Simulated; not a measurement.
**Calculated with an electronic-structure code: MnNiP, single run**

input.yaml:

```yaml
crystal:
  lattice:
    - [6.118177, 0.0, 0.0]
    - [-3.059088, 5.298499, 0.0]
    - [0.0, 0.0, 3.46205]
  atoms:
    - { symbol: Ni, position: [0.2557, 0.0, 0.0] }
    - { symbol: Ni, position: [0.7443, 0.7443, 0.0] }
    - { symbol: Ni, position: [0.0, 0.2557, 0.0] }
    - { symbol: P, position: [0.3333, 0.6667, 0.0] }
    - { symbol: P, position: [0.6667, 0.3333, 0.0] }
    - { symbol: P, position: [0.0, 0.0, 0.5] }
    - { symbol: Mn, position: [0.59, 0.0, 0.5] }
    - { symbol: Mn, position: [0.41, 0.41, 0.5] }
    - { symbol: Mn, position: [0.0, 0.59, 0.5] }
  symmetry: { tolerance: 0.0003 }
kpoints:
  mp_grid: { grid: [4, 4, 5], shift: [0, 0, 0] }
magnetization:
  spin_polarized: false
scf:
  occupations: { method: fermi_dirac, width: 0.05 }
hamiltonian:
  pseudopotentials: { kind: paw }
  xc: r2scan
basis:
  ecutwfc: 500
output:
  forces: true
  stress: true
  eigenvalues: true
```

Run with:

```bash
dft run input.yaml --threads 1 --pin off --max-ram 2560MiB --backend cpu --events-out ev --progress --plain --runs-dir out
```

Origin of the cell: a known structure type with other elements, at an estimated volume, so it need not be a known compound.

Output (shortened):

```
Warning: the atoms were moved onto the symmetric positions of the space group found under crystal.symmetry.tolerance 3.0e-4 (fractional; no operation is sought that the atoms, as they stand i […]
Pseudopotentials: kind: paw
Pseudopotential: Ni, paw, valence charge 18, recommended cutoff 500 eV (meta_gga), Ni.paw
Pseudopotential: P, paw, valence charge 5, recommended cutoff 500 eV (meta_gga), P.paw
Pseudopotential: Mn, paw, valence charge 15, recommended cutoff 500 eV (meta_gga), Mn.paw
Functional definition: r2SCAN
  exchange = r2scan_x(k0 = k0, k1 = k1, a1 = a1)
  correlation = r2scan_c
Crystal: 9 atoms, lattice volume = 112.230 Å³
Basis set: ecut = 500 eV, 2797 PW (Γ), exchange–correlation on 180×180×108 points (64 copies of the dense FFT grid, shifted against one another)
Bands: 69, of which v1, the nominal top of the filled ones, is band 57 counted from 1 (56 counted from 0)
[… 12 lines left out …]
Initial density: superposition of atomic densities (neutral atoms: chi_scale 0, normalization atom), corrected by the library's trained network
Functional: x = r2scan, c = r2scan; τ floored in thin density (d = 2e-4 eV/Å³)
SCF iter   1: F=—  HF=-31526.066825 eV  Δρ=6.09e-2  dr2=3.98e0  dr2_τ=2.41e-1  defer=3
SCF iter   2: F=—  HF=-31528.334508 eV  Δρ=2.53e-1  dr2=6.90e1  dr2_τ=4.49e-1  defer=24  recentre
SCF iter   3: F=—  HF=-31526.284257 eV  Δρ=3.05e-2  dr2=9.85e-1  dr2_τ=7.68e-3  defer=27
SCF iter   4: F=—  HF=-31526.238987 eV  Δρ=8.41e-3  dr2=4.47e-2  dr2_τ=2.00e-3  defer=25
SCF iter   5: F=—  HF=-31526.327654 eV  Δρ=4.76e-2  dr2=2.29e0  dr2_τ=2.02e-2  defer=25
SCF iter   6: F=—  HF=-31526.237916 eV  Δρ=3.99e-3  dr2=1.81e-2  dr2_τ=2.19e-4  defer=24
SCF iter   7: F=—  HF=-31526.238222 eV  Δρ=2.73e-3  dr2=5.60e-3  dr2_τ=9.53e-5  defer=24
SCF iter   8: F=—  HF=-31526.238301 eV  Δρ=1.24e-3  dr2=1.76e-3  dr2_τ=1.43e-5  defer=24
SCF iter   9: F=—  HF=-31526.238408 eV  Δρ=1.57e-3  dr2=2.80e-3  dr2_τ=1.54e-5  defer=24
SCF iter  10: F=—  HF=-31526.238320 eV  Δρ=5.64e-4  dr2=3.27e-4  dr2_τ=1.53e-6  defer=24
SCF iter  11: F=—  HF=-31526.238311 eV  Δρ=1.10e-4  dr2=1.73e-5  dr2_τ=1.23e-7  defer=24
SCF iter  12: F=—  HF=-31526.238304 eV  Δρ=5.49e-5  dr2=2.38e-6  dr2_τ=1.06e-7  defer=24
SCF iter  13: F=—  HF=-31526.238304 eV  Δρ=1.42e-5  dr2=1.65e-7  dr2_τ=1.32e-8  defer=24
SCF iter  14: F=-31526.238304 eV  HF=-31526.238304 eV  Δρ=5.68e-6  dr2=3.22e-8  dr2_τ=6.41e-10
SCF 1 converged in 14 iterations: F = -31526.238304 eV  dr2 = 3.22e-8
SCF converged after 14 iterations
Free energy (F): -31526.238304 eV
Harris-Foulkes:  -31526.238304 eV  (|F-HF|=2.50e-8)
Internal energy: -31526.155780 eV  (E = F + TS)
E sigma→0 (E₀):  -31526.197042 eV
Entropy (-TS):   -0.082524 eV (-9.169 meV/atom)
Fermi energy:    15.450720 eV
--- Per-component energies (eV) ---
  E_band       = -1698.472369
  E_kinetic    = 1984.111545
  E_local      = -18470.609124  (includes V_loc(G=0)·N_el)
  E_nonlocal   = 2754.662786
  E_hartree    = 7835.091169
  E_xc         = -740.498984
  E_vxc        = -1031.121573  (∫ρ·V_xc dr)
  E_paw        = -10601.669750  (= ΣΔE_a)
  E_vpaw       = -2673.599205  (= ΣTr[D̂ρ^β])
  E_aug_tail   = 0.000683  (compensation charges beyond the density's cutoff)
  E_vtau       = 67.887694  (kinetic-family band-sum trace: ∫τ·v_τ [+ j·A + Jᵃ·Aᵃ] dr)
  E_ewald      = -14285.222243
  E_core_change = -2.021862  (= ΣΔE_core)
  E_smearing   = -0.082524  (= −TS)
  Σ components = -31526.238304   (vs F -31526.238304, Δ=0.00e0)
--- Forces (eV/Å), atoms counted from 1 ---
  atom   1  Ni     0.204036    -0.000000     0.000000
  atom   2  Ni    -0.102018    -0.176700     0.000000
  atom   3  Ni    -0.102018     0.176700     0.000000
  atom   4  P     -0.000000     0.000000     0.000000
  atom   5  P     -0.000000     0.000000     0.000000
  atom   6  P      0.000000    -0.000000     0.000000
  atom   7  Mn     0.255217    -0.000000     0.000000
  atom   8  Mn    -0.127609    -0.221025     0.000000
  atom   9  Mn    -0.127609     0.221025     0.000000
  max |Σ_I F_I| component: 2.78e-17 eV/Å
--- Stress (GPa, compression-positive) ---
      -32.790211       0.000000       0.000000
        0.000000     -32.790211       0.000000
        0.000000       0.000000     -18.664436
  P = ⅓ Tr σ = -28.0816 GPa (-280.816 kbar)
```

Caveats: no spin polarisation, so a magnetic state may lie lower; the given cell is far from equilibrium, with atoms too close or a volume far off; the k mesh is coarse if the cell is a metal.

The run took 17 s on 1 thread of AMD EPYC 9R14 (Zen 4), on a shared host, peak memory 0.67 GiB, from the program's own first density.
